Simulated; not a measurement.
## Si started on an O site in α-quartz SiO2, 72 atoms, charge +2

All numbers come from an electronic-structure code (PAW, plane waves, no spin–orbit coupling) at the single k point (¼, ¼, ¼) without its symmetry partners. The atoms were relaxed with PBEsol in a fixed cell; other functionals are single points on those atoms unless said otherwise. The valence top and gap of the host come from its small cell on a dense mesh, with the band extrema sought between the mesh points, lined up by the mean potential, PBEsol gap 5.72 eV, HSE06 gap 7.67 eV. The charge correction uses an assumed dielectric constant of 4.5.

Relaxed structure:

```cif
data_structure
_symmetry_space_group_name_H-M 'P 1'
_symmetry_Int_Tables_number 1
_cell_length_a 9.9016
_cell_length_b 9.9016
_cell_length_c 10.8859
_cell_angle_alpha 90.000
_cell_angle_beta 90.000
_cell_angle_gamma 120.000
_cell_volume 924.29
loop_
_atom_site_label
_atom_site_type_symbol
_atom_site_fract_x
_atom_site_fract_y
_atom_site_fract_z
_atom_site_occupancy
Si1 Si 0.23708 0.02981 0.17149 1
Si2 Si 0.25734 0.01517 0.66357 1
Si3 Si 0.22658 0.50965 0.14892 1
Si4 Si 0.19622 0.51672 0.69500 1
Si5 Si 0.74055 0.98778 0.18831 1
Si6 Si 0.74408 0.98286 0.66312 1
Si7 Si 0.78360 0.49701 0.13569 1
Si8 Si 0.73759 0.46126 0.67281 1
Si9 Si 0.01675 0.24510 0.32451 1
Si10 Si 0.00138 0.22868 0.83190 1
Si11 Si 0.00881 0.74483 0.32345 1
Si12 Si 0.99320 0.76866 0.81537 1
Si13 Si 0.53682 0.26735 0.31073 1
Si14 Si 0.49814 0.22553 0.85262 1
Si15 Si 0.47607 0.71783 0.34396 1
Si16 Si 0.49070 0.75380 0.84161 1
Si17 Si 0.26410 0.27601 0.99317 1
Si18 Si 0.25637 0.29880 0.51951 1
Si19 Si 0.24673 0.78452 0.00141 1
Si20 Si 0.25270 0.76193 0.51278 1
Si21 Si 0.76215 0.22551 0.01101 1
Si22 Si 0.76975 0.23602 0.49270 1
Si23 Si 0.75455 0.75933 0.98809 1
Si24 Si 0.74899 0.72028 0.49993 1
Si25 Si 0.50921 0.43843 0.44680 1
O1 O 0.19719 0.15381 0.10774 1
O2 O 0.25834 0.16117 0.59568 1
O3 O 0.19335 0.64609 0.10385 1
O4 O 0.15966 0.63835 0.62243 1
O5 O 0.69409 0.10924 0.12909 1
O6 O 0.70315 0.06559 0.55309 1
O7 O 0.75558 0.61563 0.05558 1
O8 O 0.67076 0.53395 0.55455 1
O9 O 0.37134 0.11591 0.27712 1
O10 O 0.36568 0.06976 0.78514 1
O11 O 0.36450 0.57852 0.25474 1
O12 O 0.36723 0.61072 0.75675 1
O13 O 0.89346 0.07288 0.27506 1
O14 O 0.91117 0.10503 0.72136 1
O15 O 0.89434 0.58452 0.25297 1
O16 O 0.86493 0.60744 0.74656 1
O17 O 0.43026 0.29633 0.95236 1
O18 O 0.39747 0.73999 0.46498 1
O19 O 0.40368 0.80861 0.93716 1
O20 O 0.93560 0.30049 0.42663 1
O21 O 0.88730 0.18845 0.94814 1
O22 O 0.90436 0.77311 0.42746 1
O23 O 0.90296 0.83770 0.89511 1
O24 O 0.16048 0.23693 0.39127 1
O25 O 0.15021 0.21278 0.87362 1
O26 O 0.14069 0.72600 0.39471 1
O27 O 0.10741 0.73619 0.90145 1
O28 O 0.63971 0.21785 0.39386 1
O29 O 0.62518 0.19067 0.91381 1
O30 O 0.58713 0.64019 0.40487 1
O31 O 0.59475 0.69294 0.91056 1
O32 O 0.07438 0.36968 0.21356 1
O33 O 0.05832 0.40845 0.79049 1
O34 O 0.07946 0.89505 0.23601 1
O35 O 0.08175 0.88879 0.70388 1
O36 O 0.61500 0.36277 0.18702 1
O37 O 0.57906 0.35695 0.74441 1
O38 O 0.59697 0.87623 0.28023 1
O39 O 0.60326 0.90685 0.75965 1
O40 O 0.28390 0.44220 0.03736 1
O41 O 0.19785 0.39634 0.59569 1
O42 O 0.29169 0.94768 0.06925 1
O43 O 0.32088 0.93733 0.56402 1
O44 O 0.84975 0.40774 0.05245 1
O45 O 0.79969 0.36416 0.59893 1
O46 O 0.76669 0.88443 0.08825 1
O47 O 0.75349 0.83660 0.59906 1
```

Chemical potentials μ are those of reference phases of the elements at zero temperature by the same functional (the usual solids, diamond for C, grey Sn, and the molecules H2, N2, O2, F2, Cl2, Br2 and S8).

```tsv
functional	E(defect) − E(host) − Σ nμ + q·E_VBM (eV)	monopole (eV)	alignment (eV)	formation energy at E_F = VBM (eV)	moment (μB)	wall time, shared host
PBEsol	1.72	1.86	-0.20	3.38	0 (no spin)	20 s on NVIDIA GB300 (relaxation)
```

Question: Estimate the formation energy and moment that HSE06 gives on these atoms.

Answer: 1.41 eV at E_F = VBM (-0.26 eV before the monopole term 1.86 eV and the alignment -0.19 eV), moment 0 (no spin).

HSE06 one-electron levels near the gap (the ten most localised at most), from the host's valence top, not corrected for the charge's images:

```tsv
level (eV)	spin	filling	atoms sharing it	element of the atom with most weight
0.08	both	2.00	25.6	spread
0.11	both	2.00	25.7	spread
0.22	both	2.00	21.1	O
0.26	both	2.00	25.7	spread
0.33	both	2.00	27.3	spread
0.37	both	2.00	21.3	O
0.41	both	2.00	11.9	O
1.49	both	2.00	6.8	Si
6.37	both	0.00	3.9	Si
7.25	both	0.00	8.4	Si
```

All elements are taken at their own reference at once; growth conditions shift these energies, within the limits that competing phases set.

One k point and a cell of this size can leave errors of several tenths of an eV in such numbers.
